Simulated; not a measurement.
Method: DFT PBE, scalar-relativistic, plane waves, PAW. Cutoff 420 eV, Γ-centred meshes of about 0.25 Å⁻¹ or finer for metals and 0.3 Å⁻¹ for insulators (2π included), Gaussian smearing. No spin polarisation.

These are static total energies at zero pressure.

Two forms of Si3Bi2TeSe2 were relaxed alike.

A. Space group Amm2 (No. 38), orthorhombic, a = 7.505 Å, b = 4.208 Å, c = 19.768 Å. Around Si on a site of symmetry mm2 lie 2 Te at 2.58 Å and 2 Bi at 2.70 Å; around Si on a site of symmetry m lie 2 Se at 2.36–2.37 Å and 2 Bi at 2.73 Å; Bi is surrounded by 3 Si at 2.70–2.73 Å and 1 Bi at 3.21 Å; Te has 2 Si at 2.58 Å; around Se on its first site lie 2 Si at 2.37 Å; 1 more site not described.

B. Space group P3m1 (No. 156), trigonal, a = 4.040 Å, c = 14.910 Å. Si on its first site has 3 Se at 2.61 Å and 3 Bi at 3.09 Å; Si on its second site has 3 Te at 2.75 Å and 3 Se at 3.03 Å; around Bi on its first site lie 3 Bi at 3.04 Å; Te has 3 Si at 2.75 Å and 3 Si at 3.14 Å; Se on its first site has 3 Si at 2.61 Å and 3 Si at 3.03 Å; 3 more sites not described.

Question: Which is lower in energy, and by how much?

Answer: A is lower, by 63 meV/atom. A has space group Amm2 (No. 38), 39.0 Å³/atom and no gap on its mesh; B has space group P3m1 (No. 156), 26.3 Å³/atom and no gap. The shortest distance is 2.36 Å (Si–Se) in A and 2.61 Å (Si–Se) in B. Even the lower one lies +0.07 eV/atom against the reference forms of the elements (uncorrected), so neither is stable at this level. Both come from trial cells of a structure search, whose lowest cell (Cm, 25.3 Å³/atom) lies 12 meV/atom below the lower of the two.

Weakly bound directions are ill-defined at this level, which has no dispersion term (Amm2, P3m1), and this can change margins and order among such cells. Spin–orbit coupling, which can matter for Bi and Te, is left out. The zero gap of P3m1 may come from the functional, which often closes small gaps, or the cell may be a true semimetal. With atoms moved at random, B came back. A had no clear such test and can be a saddle point. Some types were kept out of the candidates beforehand, so the set may lack a known form.

Timing: 3 of the runs behind this (PBE cell relaxation; inputs of 8 atoms) needed 4.1 to 7.6 min of wall time each, on one thread of Intel Xeon Gold 6455B (Sapphire Rapids). Launch command: `dft run input.yaml --threads 1 --pin off --max-ram 2560MiB --backend cpu --events-out ev --progress --plain --runs-dir out`. The hosts were shared, so the times are rough. The program was a development build.
